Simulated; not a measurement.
# Ti3Pt: a closer look at a trial structure

This session takes a relaxed cell of Ti3Pt and sets out to compute bands, density of states and charges.

Computed with an electronic-structure code (DFT PBE, scalar-relativistic, plane waves, PAW, unless a step's input says otherwise).

### 1 Starting point

The structure is tetragonal, space group P4/mmm (No. 123). The conventional cell has a = 3.159 Å, b = 3.159 Å, c = 6.557 Å, α = 90.00°, β = 90.00°, γ = 90.00°. Ti (site symmetry 4mm) has 4 Pt at 2.74 Å and 4 Ti at 2.80 Å as nearest neighbours. Ti (site symmetry 4/mmm) is surrounded by 12 Ti at 2.80 to 3.16 Å. Pt (site symmetry 4/mmm) has 8 Ti at 2.74 Å as nearest neighbours.

Coordinates:

```
CELL_PARAMETERS angstrom
3.15857 0.00000 0.00000
0.00000 3.15857 0.00000
0.00000 0.00000 6.55725
ATOMIC_POSITIONS crystal
Ti 0.50000 0.50000 0.75745
Ti 0.00000 0.00000 0.50000
Ti 0.50000 0.50000 0.24255
Pt 0.00000 0.00000 0.00000
```

It is the end of an earlier relaxation with the same method, from a database cell with other species swapped in; it is a trial structure. At a tolerance of 0.05 Å it has space group P4/mmm (No. 123); it has 16.35 Å³/atom, an uncorrected energy of -0.51 eV/atom over the elements.

### 2 Bands, states and charges

The input, input.yaml:

```yaml
crystal:
  lattice:
    - [3.1585724539, 0.0, 0.0]
    - [0.0, 3.1585724539, 0.0]
    - [0.0, 0.0, 6.5572488757]
  atoms:
    - { symbol: Ti, position: [0.5, 0.5, 0.7574477299] }
    - { symbol: Ti, position: [0.0, 0.0, 0.5] }
    - { symbol: Ti, position: [0.5, 0.5, 0.2425522701] }
    - { symbol: Pt, position: [0.0, 0.0, 0.0] }
basis:
  ecutwfc: 420
kpoints:
  mp_grid: { grid: [14, 14, 8] }
  band_path:
    path:
      - [[0.0, 0.0, 0.0], [0.0, 0.5, 0.0], [0.5, 0.5, 0.0], [0.0, 0.0, 0.0], [0.0, 0.0, 0.5], [0.0, 0.5, 0.5], [0.5, 0.5, 0.5], [0.0, 0.0, 0.5]]
      - [[0.0, 0.5, 0.0], [0.0, 0.5, 0.5]]
      - [[0.5, 0.5, 0.0], [0.5, 0.5, 0.5]]
    npoints: 14
hamiltonian:
  xc: pbe
scf:
  occupations: { method: gaussian, width: 0.1 }
  n_extra_bands: 10
output:
  forces: true
  stress: true
  eigenvalues: true
  populations: true
  dos: { projected: true, de: 0.02, nscf_kmesh: { grid: [17, 17, 10] } }
  bader: true
  write_density: true
  write_potential: true
  elf: true
  volumetric_format: npy
```

Command:

```
> dft run input.yaml --threads 1 --pin off --max-ram 2560MiB --backend cpu --events-out ev --progress --plain --runs-dir out
```

Standard output:

```text
Warning: RAYON_NUM_THREADS=1 ignored (pool sized by the plan → 1); use --threads N
scf.n_extra_bands = 10 over 27 filled bands (N_el = 54.0): the run solves 37 bands
Engine: dft, x86_64-unknown-linux-gnu
Pseudopotentials: kind: paw
Pseudopotential: Ti, paw, valence charge 12, recommended cutoff 420 eV (normal), Ti.paw
Pseudopotential: Pt, paw, valence charge 18, recommended cutoff 420 eV (normal), Pt.paw
Functional definition: PBE
  parameter kappa = 0.804
  parameter beta = 0.06672455060314922
  exchange = pbe_x(kappa = kappa, mu = beta*pi^2/3)
  correlation = pbe_c(beta = beta)
Crystal: 4 atoms, lattice volume = 65.419 Å³
Basis set: ecut = 420 eV, 1277 PW (Γ), exchange–correlation on 48×48×90 points (8 copies of the dense FFT grid, shifted against one another)
Bands: 37, of which v1, the nominal top of the filled ones, is band 27 counted from 1 (26 counted from 0)
Symmetry: 16 space group operations
Space group: P4/mmm (ITA 123), of the structure as read, at distance tolerance 4.0e-5 Å
k-points: 180 of 1568
Non-local potential: Ti, projectors of the file, l = 0: 3, l = 1: 2, l = 2: 3, l = 3: 1
Non-local potential: Pt, projectors of the file, l = 0: 3, l = 1: 2, l = 2: 2, l = 3: 1
PAW form: soft (Blöchl's): semilocal exchange-correlation on the pseudo side does not see the compensation charge
PAW one-centre angular grid: Ti, 590 points (default); XC on 64 Gauss nodes
PAW one-centre angular grid: Pt, 590 points (default); XC on 64 Gauss nodes
Initial density: superposition of atomic densities (neutral atoms: chi_scale 0, normalization atom), corrected by the library's trained network
Initial wavefunctions: pseudopotential atomic-orbital guess
Functional: x = pbe(κ = 0.804, μ = 0.2195149727645171), c = pbe(β = 0.06672455060314922)
SCF iter   1: F=—  HF=-20024.075270 eV  |F-HF|=—  |Δ(HF+E_count)|=         —  Δρ=5.89e-3  dr2=3.95e-2  ethr=1.77e-3  ⟨swp⟩=3.4  Hψ=20688  notcnv=0
preconditioner: auto → Kerker (q_TF=auto, 2.642 Å⁻¹)  [metal: Δε(μ)=0.002 eV  Ē_g=4.676 eV  σ=0.100 eV  W_gap=0.01  n_scr=16 (ndim 8)  ℏωp=21.5 eV  f_vac=0.000  D(μ)=3.69/eV (n_scr^D=38)]
SCF iter   2: F=—  HF=-20024.074887 eV  |F-HF|=—  |Δ(HF+E_count)|=   3.83e-4  Δρ=3.19e-3  dr2=1.14e-2  ethr=7.31e-5  ⟨swp⟩=1.2  Hψ=8158  notcnv=0
SCF iter   3: F=—  HF=-20024.074443 eV  |F-HF|=—  |Δ(HF+E_count)|=   4.44e-4  Δρ=5.80e-4  dr2=3.69e-4  ethr=2.12e-5  ⟨swp⟩=1.5  Hψ=6404  notcnv=0
SCF iter   4: F=—  HF=-20024.074396 eV  |F-HF|=—  |Δ(HF+E_count)|=   4.72e-5  Δρ=9.51e-5  dr2=4.66e-6  ethr=6.84e-7  ⟨swp⟩=2.1  Hψ=7623  notcnv=0
SCF iter   5: F=—  HF=-20024.074385 eV  |F-HF|=—  |Δ(HF+E_count)|=   1.16e-5  Δρ=2.20e-5  dr2=2.39e-7  ethr=8.63e-9  ⟨swp⟩=2.0  Hψ=8162  notcnv=0
SCF iter   6: F=-20024.074385 eV  HF=-20024.074385 eV  |F-HF|=3.23e-9  |Δ(HF+E_count)|=   1.26e-8  Δρ=5.13e-6  dr2=1.24e-8  ethr=1.85e-10  ⟨swp⟩=10.2  Hψ=38679  notcnv=0
SCF 1 converged in 6 iterations: F = -20024.074385 eV  dr2 = 1.24e-8
NSCF: frozen V_eff on 129 k-points
NSCF: frozen V_eff on 270 k-points
SCF converged after 6 iterations
Free energy (F): -20024.074385 eV
Harris-Foulkes:  -20024.074385 eV  (|F-HF|=3.23e-9)
Internal energy: -20024.055274 eV  (E = F + TS)
E sigma→0 (E₀):  -20024.064830 eV
Entropy (-TS):   -0.019110 eV (-4.778 meV/atom)
Fermi energy:    16.071698 eV
--- Per-component energies (eV) ---
  E_band       = -642.065280
  E_kinetic    = 1456.399491
  E_local      = -4226.113001  (includes V_loc(G=0)·N_el)
  E_nonlocal   = 221.711738
  E_hartree    = 1689.295731
  E_xc         = -556.045567
  E_vxc        = -671.120541  (∫ρ·V_xc dr)
  E_paw        = -12596.474812  (= ΣΔE_a)
  E_vpaw       = -801.529318  (= ΣTr[D̂ρ^β])
  E_aug_tail   = 0.000555  (compensation charges beyond the density's cutoff)
  E_ewald      = -6012.829409
  E_smearing   = -0.019110  (= −TS)
  E_closure    = 0.000000  (closes the sum)
  Σ components = -20024.074385   (vs F -20024.074385, Δ=0.00e0)
--- Forces (eV/Å), atoms counted from 1 ---
  atom   1  Ti     0.00000000     0.00000000    -0.00083124
  atom   2  Ti    -0.00000000    -0.00000000     0.00000000
  atom   3  Ti     0.00000000     0.00000000     0.00083124
  atom   4  Pt     0.00000000     0.00000000     0.00000000
  max |Σ_I F_I| component: 1.77e-30 eV/Å
--- Stress (GPa, compression-positive) ---
       -0.005934       0.000000       0.000000
        0.000000      -0.005934       0.000000
        0.000000       0.000000       0.011638
  P = ⅓ Tr σ = -0.0001 GPa (-0.001 kbar)
--- Band table (eV; the first three rows and the last of 180) ---
  k-point 0: bands = ["-82.8384", "-40.7445", "-40.7232", "-40.2028", "-37.0474", "-37.0149", "-37.0149", "-17.0780", "-17.0251", "-16.9517", "-16.9517", "-16.8982", "-16.8982", "-16.4524", "-16.3470", "-16.3470", "8.3195", "10.8142", "10.8895", "12.8135", "12.9103", "12.9103", "12.9180", "13.3500", "14.8557", "15.6292", "16.8586", "17.0403", "17.0403", "17.0792", "17.0792", "17.8139", "18.0267", "18.2106", "18.9607", "19.1853", "19.5819"]
  k-point 1: bands = ["-82.8384", "-40.7440", "-40.7236", "-40.2028", "-37.0474", "-37.0149", "-37.0149", "-17.0833", "-17.0182", "-16.9513", "-16.9513", "-16.8986", "-16.8986", "-16.4542", "-16.3470", "-16.3470", "8.3595", "10.8179", "10.8980", "12.3201", "12.9100", "12.9100", "13.3362", "13.3507", "14.7487", "15.7775", "16.9115", "16.9115", "16.9242", "17.2607", "17.2607", "17.7551", "17.9795", "18.2893", "18.9897", "19.2336", "19.4653"]
  k-point 2: bands = ["-82.8384", "-40.7428", "-40.7249", "-40.2027", "-37.0474", "-37.0149", "-37.0149", "-17.0928", "-17.0046", "-16.9504", "-16.9504", "-16.8997", "-16.8997", "-16.4586", "-16.3468", "-16.3468", "8.4643", "10.8268", "10.9167", "11.8038", "12.9093", "12.9093", "13.3523", "13.6585", "14.5668", "16.0738", "16.8122", "16.8122", "17.0754", "17.5130", "17.5130", "17.6566", "17.8509", "18.4405", "19.0511", "19.1703", "19.1703"]
  k-point 179: bands = ["-82.8355", "-40.6964", "-40.6924", "-40.1869", "-37.0665", "-37.0665", "-37.0420", "-17.1470", "-17.1470", "-17.0486", "-17.0486", "-16.9996", "-16.9595", "-16.5015", "-16.4456", "-16.4456", "10.7433", "11.6391", "11.6391", "11.8212", "13.9007", "14.3617", "14.5983", "14.8128", "14.8128", "15.5377", "15.8360", "15.8360", "16.0760", "16.0760", "18.1509", "19.0275", "19.0320", "19.0424", "19.2095", "19.5264", "21.7535"]
--- Löwdin populations: 4 sites ---
  site symbol       q [e]
     0     Ti     11.8093
     1     Ti     11.8584
     2     Ti     11.8093
     3     Pt     17.9857
  spilling = 0.009949 (of n_electrons = 54.000000)
--- Bader charges: 4 sites ---
  site symbol  charge [e]  shift [e]
     0     Ti      0.6964     0.0018
     1     Ti      0.2738     0.0000
     2     Ti      0.6964     0.0018
     3     Pt     -1.6667     0.0036
  estimated error of the sums over rays = 6.5e-4 e
```

It took 44 s on 1 thread of Intel Xeon 6975P-C (Granite Rapids), shared host; peak memory 0.74 GiB.

Per atom:

```
atom  Löwdin electrons  Bader charge (e)  Bader volume (Å³)
 Ti1             11.81             +0.70               13.4
 Ti2             11.86             +0.27               15.3
 Ti3             11.81             +0.70               13.4
 Pt4             17.99             -1.67               23.3
```

The Löwdin counts miss 0.54 of the 54 electrons, which the atomic orbitals do not span, so they are no charges.

bands.tsv at the labelled points (eV, zero at the Fermi level; the bands nearest the Fermi level):

```tsv
point	band 24	band 25	band 26	band 27	band 28	band 29	band 30	band 31
Γ	-2.72	-1.22	-0.44	0.79	0.97	0.97	1.01	1.01
X	-0.84	-0.59	-0.37	0.51	0.59	0.74	0.77	0.95
M	-1.26	-1.26	-0.79	-0.79	-0.71	1.02	1.02	2.35
Γ	-2.72	-1.22	-0.44	0.79	0.97	0.97	1.01	1.01
Z	-2.19	-1.69	0.41	0.66	0.66	1.19	1.49	1.53
R	-0.91	-0.74	-0.58	-0.34	0.05	0.26	0.79	1.36
A	-1.26	-1.26	-0.53	-0.24	-0.24	0.00	0.00	2.08
Z	-2.19	-1.69	0.41	0.66	0.66	1.19	1.49	1.53
X	-0.84	-0.59	-0.37	0.51	0.59	0.74	0.77	0.95
R	-0.91	-0.74	-0.58	-0.34	0.05	0.26	0.79	1.36
M	-1.26	-1.26	-0.79	-0.79	-0.71	1.02	1.02	2.35
A	-1.26	-1.26	-0.53	-0.24	-0.24	0.00	0.00	2.08
```

States per cell in windows of 1 eV, from dos.tsv and pdos.tsv (zero at the Fermi level):

```csv
from,to,total,Ti 4s,Ti 3d,Pt 5d
-7,-6,0.47,0.17,0.03,0.04
-6,-5,1.36,0.20,0.17,0.67
-5,-4,5.34,0.54,0.69,3.82
-4,-3,3.90,0.21,0.54,3.03
-3,-2,2.03,0.59,0.72,0.57
-2,-1,2.84,0.34,1.99,0.31
-1,0,5.80,0.31,4.62,0.42
0,1,5.21,0.15,4.16,0.39
1,2,5.25,0.09,4.66,0.32
```

The solved bands begin to run out at 2.8 eV, so nothing above is shown.

A further 32 or so states lie below the table's range.

Density in a lattice plane of the grid's cell (edges 3.16 and 6.56 Å, at 0.000 of the third edge), which holds Ti and Pt.

Ten even steps from ' ' (0.17 e/Å³) to '@' (12.08 e/Å³):
```
##**--..          ..--**
--::..              ..::
                        
                        
                        
                        
                        
::..                  ..
**++::              ::++
%%##--              --##
**++::              ::++
::..                  ..
                        
                        
                        
                        
                        
--::..              ..::
##**--..          ..--**
@@%%++..          ..++%%
```
Columns run along the first of these edges and rows up along the second, over one cell in 12 and 20 even steps from the bottom left corner. Atoms in the plane (fractional): Ti at (0.00, 0.50), Pt at (0.00, 0.00).

ELF in the same plane.

Values, 12 rows by 6 columns:
```
0.62 0.50 0.31 0.29 0.31 0.50
0.30 0.34 0.36 0.27 0.36 0.34
0.45 0.46 0.43 0.37 0.43 0.46
0.07 0.15 0.50 0.69 0.50 0.15
0.58 0.48 0.23 0.64 0.23 0.48
0.00 0.59 0.14 0.45 0.14 0.59
0.58 0.48 0.23 0.64 0.23 0.48
0.07 0.15 0.50 0.69 0.50 0.15
0.45 0.46 0.43 0.37 0.43 0.46
0.30 0.34 0.36 0.27 0.36 0.34
0.62 0.50 0.31 0.29 0.31 0.50
0.68 0.63 0.31 0.27 0.31 0.63
```
Columns run along the first of these edges and rows up along the second, over one cell in 6 and 12 even steps from the bottom left corner. Atoms in the plane (fractional): Ti at (0.00, 0.50), Pt at (0.00, 0.00).

Both are smooth fields of the valence electrons: close to the nuclei they are not physical.

Outside the cores ELF peaks at 0.73 between the atoms, 1.8 Å from Ti; 0.47 on the Pt–Ti line, 1.6 Å from Pt.

### 3 Variant: hubbard.sites [{species: Pt, l: d, u_eff: 6.0}], hubbard.double_counting amf

The input, input.yaml:

```yaml
crystal:
  lattice:
    - [3.1585724539, 0.0, 0.0]
    - [0.0, 3.1585724539, 0.0]
    - [0.0, 0.0, 6.5572488757]
  atoms:
    - { symbol: Ti, position: [0.5, 0.5, 0.7574477299] }
    - { symbol: Ti, position: [0.0, 0.0, 0.5] }
    - { symbol: Ti, position: [0.5, 0.5, 0.2425522701] }
    - { symbol: Pt, position: [0.0, 0.0, 0.0] }
basis:
  ecutwfc: 420
kpoints:
  mp_grid: { grid: [14, 14, 8] }
hamiltonian:
  xc: pbe
  hubbard: { sites: [{ species: Pt, l: d, u_eff: 6.0 }], double_counting: amf }
scf:
  occupations: { method: gaussian, width: 0.1 }
output:
  forces: true
  eigenvalues: true
  stress: true
```

Command:

```
> dft run input.yaml --threads 1 --pin off --max-ram 2560MiB --backend cpu --events-out ev --progress --plain --runs-dir out
```

Standard output (excerpt; [...] marks lines left out):

```text
Warning: RAYON_NUM_THREADS=1 ignored (pool sized by the plan → 1); use --threads N
Ti: projections on atomic orbitals take those of the free atom [Ne] 3s2 3p6 3d2 4s2, of charge +0.00 (hamiltonian.pseudopotentials.projection_atoms); the dataset's partial waves leave at most 4.1e-7 of an orbital's norm unspanned inside its sphere
Pt: projections on atomic orbitals take those of the free atom [Kr 4d10 4f14] 5s2 5p6 5d9 6s1, of charge +0.00 (hamiltonian.pseudopotentials.projection_atoms); the dataset's partial waves leave at most 9.1e-5 of an orbital's norm unspanned inside its sphere
[...]
[... 4 set-up lines as earlier in the session ...]
[...]
Crystal: 4 atoms, lattice volume = 65.419 Å³
[...]
SCF iter  13: F=-20024.081236 eV  HF=-20024.081236 eV  |F-HF|=3.38e-9  |Δ(HF+E_count)|=   1.22e-9  Δρ=2.52e-6  dr2=4.98e-9  ethr=1.85e-10  ⟨swp⟩=8.3  Hψ=25519  notcnv=0
[...]
SCF converged after 13 iterations
Free energy (F): -20024.081236 eV
[...]
E sigma→0 (E₀):  -20024.071857 eV
Entropy (-TS):   -0.018758 eV (-4.690 meV/atom)
Fermi energy:    16.076432 eV
[...]
DFT+U double counting: amf (around mean field; hamiltonian.hubbard.double_counting)
--- Forces (eV/Å), atoms counted from 1 ---
  atom   1  Ti     0.00000000     0.00000000    -0.00817745
  atom   2  Ti    -0.00000000     0.00000000     0.00000000
  atom   3  Ti     0.00000000     0.00000000     0.00817745
  atom   4  Pt    -0.00000000     0.00000000     0.00000000
[...]
--- Stress (GPa, compression-positive) ---
       -0.042278       0.000000       0.000000
        0.000000      -0.042278       0.000000
        0.000000       0.000000       0.073740
  P = ⅓ Tr σ = -0.0036 GPa (-0.036 kbar)
--- Band table (eV; the first three rows and the last of 180) ---
[...]
Occupation matrices written to <dir>
```

Run time: 21 s. Hardware: 1 thread of Intel Xeon 6975P-C (Granite Rapids), shared host; peak memory 0.89 GiB.

| run | ending | energy change | pressure (GPa) | gap (eV) | force (eV/Å) | cycles | time |
| --- | --- | --- | --- | --- | --- | --- | --- |
| step 2 | converged | 0 | 0.0 | 0.00 | 0.00 | 6 | 44 s |
| variant | converged | -1.7 meV/atom (U changed: no physical gain or loss) | 0.0 | 0.00 | 0.01 | 13 | 21 s |

Changing the Hubbard U moves the energy by -1.7 meV/atom. The U term adds an energy of its own, so the shift says nothing about which run is better.

### 4 Outcome

| quantity | value |
| --- | --- |
| gap | none (metal) |
| states at the Fermi level | 3.61 per eV per cell |
| Bader charges | Ti +0.27 to +0.70, Pt -1.67 e |

**Reading.** There is no gap at this level. Of the projected weight within 0.25 eV of the Fermi level, the largest part is Ti 3d (89 %). Bader charges reach 1.7 e, so charge transfer in this metal is strong. These runs have no spin-orbit coupling; with Pt it would split and shift bands.
